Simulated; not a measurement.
The following input was run with an electronic-structure code.

```yaml
crystal:
  lattice:
    - [4.2782055528, 0.0, 0.0]
    - [-2.1391027764, 3.7050346913, 0.0]
    - [0.0, 0.0, 32.0]
  atoms:
    - { symbol: Ge, position: [0.3333333333, 0.6666666667, 0.5122234139] }
    - { symbol: Sn, position: [0.6666666667, 0.3333333333, 0.4876396366] }
    - { symbol: H, position: [0.3333333333, 0.6666666667, 0.5607365158] }
    - { symbol: H, position: [0.6666666667, 0.3333333333, 0.4334629338] }
  periodic: [true, true, false]
basis:
  ecutwfc: 420
kpoints:
  mp_grid: { grid: [9, 9, 1] }
  band_path:
    path:
      - [0, 0, 0]
      - [0.5, 0, 0]
      - [0.333333333333, 0.333333333333, 0]
      - [0, 0, 0]
    npoints: 8
hamiltonian:
  xc: pbe
  dispersion: d3bj
scf:
  occupations: { method: gaussian, width: 0.02 }
output:
  forces: true
  stress: true
  eigenvalues: true
relax:
  adjacent_minimum: "off"
  f_tol: 0.01
  max_steps: 40
```

It can be run as
```bash
dft run input.yaml --threads 1 --pin off --backend cpu --events-out ev --progress --plain --runs-dir out  # memory cap (--max-ram) not shown
```

All numbers below come from an electronic-structure code, DFT PBE+D3(BJ), scalar-relativistic, plane waves, PAW.

From the run's log, abridged (final results; tables in files aren't shown):

```
SCF converged after 4 iterations
Free energy (F): -10350.581710 eV
Harris-Foulkes:  -10350.581710 eV  (|F-HF|=1.15e-8)
Internal energy: -10350.581710 eV  (E = F + TS)
E sigma→0 (E₀):  -10350.581710 eV
Fermi energy:    -4.259816 eV
--- Per-component energies (eV) ---
  E_band       = -638.685289
  E_kinetic    = 324.837067
  E_local      = -40006.573886  (includes V_loc(G=0)·N_el)
  E_nonlocal   = 390.554968
  E_hartree    = 19754.926443
  E_xc         = -474.182398
  E_vxc        = -181.564552  (∫ρ·V_xc dr)
  E_paw        = -6161.007614  (= ΣΔE_a)
  E_vpaw       = -675.784150  (= ΣTr[D̂ρ^β])
  E_aug_tail   = -0.002127  (compensation charges beyond the density's cutoff)
  E_ewald      = 15821.217757
  E_disp       = -0.351920  (pairwise vdW)
  E_smearing   =  0.000000  (= −TS)
--- Forces (eV/Å), atoms counted from 1 ---
  atom   1  Ge     0.00000000     0.00000000    -0.00092382
  atom   2  Sn     0.00000000     0.00000000    -0.00379965
  atom   3  H      0.00000000     0.00000000     0.00032487
  atom   4  H      0.00000000     0.00000000     0.00437931
--- 2D stress c σ (N/m, compression-positive) ---
        1.036977       0.000000       0.000000
        0.000000       1.036977       0.000000
        0.000000       0.000000       0.000000
  P = ½ c Tr σ = 1.0370 N/m
--- Band table (eV; the first three rows and the last of 12) ---
  k-point 0: bands = ["-28.7664", "-28.7664", "-28.7530", "-28.7145", "-28.7145", "-25.7545", "-25.7387", "-25.7387", "-25.6666", "-25.6666", "-15.2682", "-10.7228", "-7.3333", "-4.7452", "-4.7452", "-3.7748", "-1.3467", "-0.9108", "-0.9108"]
  k-point 1: bands = ["-28.7665", "-28.7665", "-28.7531", "-28.7144", "-28.7142", "-25.7541", "-25.7383", "-25.7361", "-25.6677", "-25.6671", "-15.1534", "-10.7307", "-7.3451", "-5.9341", "-4.9963", "-2.7676", "-1.2819 (-1.2819°)", "-1.0721", "-0.4948"]
  k-point 2: bands = ["-28.7667", "-28.7667", "-28.7534", "-28.7142", "-28.7133", "-25.7539", "-25.7363", "-25.7293", "-25.6705", "-25.6686", "-14.8183", "-10.8298", "-7.4535", "-7.1781", "-5.4918", "-2.5922", "-1.0733 (-1.0733°)", "-0.6229", "0.2271"]
  k-point 11: bands = ["-28.7716", "-28.7620", "-28.7545", "-28.7136", "-28.7114", "-25.7492", "-25.7341", "-25.7139", "-25.6765", "-25.6738", "-13.2557", "-12.1532", "-7.9865", "-7.7919", "-7.6178", "-0.8469", "-0.7503", "-0.7291", "1.2897"]
  ° read free of the cell's end (the report's vacuum.weakly_bound_levels)
--- Relaxed structure (4 steps of the walk, 3 accepted, 0 SCFs on fresh bases) ---
  F+E_penalty+E_count = -10350.58171029 eV   max|allowed force component| = 4.384e-3 eV/Å
  cell:  # Å, volume = 507.2288 Å³
    - [4.27820555, 0.0, 0.0]
    - [-2.13910277, 3.70503469, 0.0]
    - [0.0, 0.0, 32.0]
  atoms:
    - { symbol: Ge, position: [0.33333333, 0.66666666, 0.51289667] }
    - { symbol: Sn, position: [0.66666666, 0.33333333, 0.48697479] }
    - { symbol: H, position: [0.33333333, 0.66666666, 0.56132098] }
    - { symbol: H, position: [0.66666666, 0.33333333, 0.43287004] }
```

The relaxation met its thresholds.

Cost: the PBE+D3(BJ) relaxation behind this (4 atoms in its input) needed 68 s on one thread (processor not recorded). The program was a development build.
